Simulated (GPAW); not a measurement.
**BAs in GPAW: the effect of target pressure**

BAs:

```
CELL_PARAMETERS angstrom
2.93437 0.00000 0.00000
0.00000 2.93437 0.00000
0.00000 0.00000 2.93437
ATOMIC_POSITIONS crystal
B 0.50000 0.50000 0.50000
As 0.00000 0.00000 0.00000
```

The cell was built by a generator and needn't be a form met in nature.

Alike in all runs:

| Item | Value |
| --- | --- |
| Program | GPAW 26.7.0 |
| Task | relaxation of cell and atoms |
| Functional | PBE |
| Potentials or basis | GPAW PAW data sets (gpaw-data 1.2.1) |
| Cutoff | 800 eV |
| Basis | pw |
| k mesh | 9 × 9 × 9 |
| Occupations | fermi-dirac, width 0.05 eV |
| Spin | no spin polarisation |

Each run relaxes the cell or the atoms first.

```tsv
target pressure	target pressure	relaxed volume (Å³/atom)
0 GPa	-	?
2 GPa	2 GPa	12.43
5 GPa	5 GPa	12.09
10 GPa	10 GPa	11.69
20 GPa	20 GPa	11.00
30 GPa	30 GPa	10.48
```

What does the run with target pressure 0 GPa give?

Relaxed volume 12.67 Å³/atom.

Worked out: In Murnaghan's law V^(-B') rises as a straight line in P. The other rows fit best with B' = 3.7, V0 = 12.63 Å³/atom and B0 = 112 GPa, which gives 12.63 Å³/atom at 0 GPa, against the run's 12.67.

Caveats: the real-space grid changes only in steps as the cell moves; the volume moved by over 15 % at a fixed basis, so the end points are rough (some runs).

Run times: 6 timed runs behind this (PBE cell relaxation; inputs of 2 atoms) needed 17 to 32 s of wall time each (median 22 s), on one thread of Arm Neoverse V1. The hosts were shared with other jobs, which can slow a run.
